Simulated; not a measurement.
All numbers below come from an electronic-structure code, DFT PBE, scalar-relativistic, plane waves, PAW. Settings: cutoff 420 eV, Γ-centred meshes spaced at most about 0.3 Å⁻¹, and about 0.25 Å⁻¹ or finer for metals (2π included), Gaussian smearing. No spin polarisation in the final relaxations.

All energies are static (0 K, no zero-point motion). All come from trial cells, and lower structures may exist.

Task: Order these relaxed structures of HfGe₃ by energy, lowest first, with the energy over the lowest of them.
A.

```
Hf Ge
1.0
     0.00000    3.39052    3.39052
     3.39052    0.00000    3.39052
     3.39052    3.39052    0.00000
Hf Ge
1 3
Direct
  0.00000 0.00000 0.00000
  0.25000 0.25000 0.25000
  0.50000 0.50000 0.50000
  0.75000 0.75000 0.75000
```

B.

```
Hf Ge
1.0
     4.19201    0.00000    0.00000
     0.00000    4.19201    0.00000
     0.00000    0.00000    4.19201
Hf Ge
1 3
Direct
  0.00000 0.00000 0.00000
  0.00000 0.50000 0.50000
  0.50000 0.50000 0.00000
  0.50000 0.00000 0.50000
```

C.

```
Hf Ge
1.0
     4.56549    0.00000    0.00000
    -2.28274    3.95383    0.00000
     0.00000    0.00000    9.21475
Hf Ge
2 6
Direct
  0.66667 0.33333 0.75000
  0.33333 0.66667 0.25000
  0.66667 0.33333 0.44050
  0.33333 0.66667 0.55950
  0.66667 0.33333 0.05950
  0.33333 0.66667 0.94050
  0.00000 0.00000 0.75000
  0.00000 0.00000 0.25000
```

D.

```
Hf Ge
1.0
     5.19851    0.00000    0.00000
     0.00000    5.19851    0.00000
     0.00000    0.00000    5.19851
Hf Ge
1 3
Direct
  0.00000 0.00000 0.00000
  0.50000 0.00000 0.00000
  0.00000 0.50000 0.00000
  0.00000 0.00000 0.50000
```

Result: B (0 meV/atom), C (124 meV/atom), A (236 meV/atom), D (628 meV/atom). Forms: B Cu3Au (L1_2) type, Pm-3m; C P6_3/mmc; A BiF3 (D0_3) type, Fm-3m; D ReO3 type, Pm-3m. Counting Ge atoms around Hf (those within 1.25 times the shortest such distance or 1.15 times the sum of covalent radii, 1.27 where that leaves under three; a plus sign parts nearer from farther groups): B has Hf 12; C has Hf 5+6; A has Hf 8+6; D has Hf 6.

These runs have no spin–orbit coupling, which can matter for Hf. Cells relaxed within their symmetry can be saddle points. Some candidate types were left out of the draw beforehand, so a known form may be missing.

Cost: 4 of the runs behind this (PBE cell relaxation; inputs of 4 to 8 atoms) took 52 s to 6 min of wall time each, on one thread of Intel Xeon at 2.5 GHz (Skylake/Cascade Lake). Launch command: `dft run input.yaml --threads 1 --pin off --max-ram 2560MiB --backend cpu --events-out ev --progress --plain --runs-dir out`. The hosts were shared, and the program was a development build.
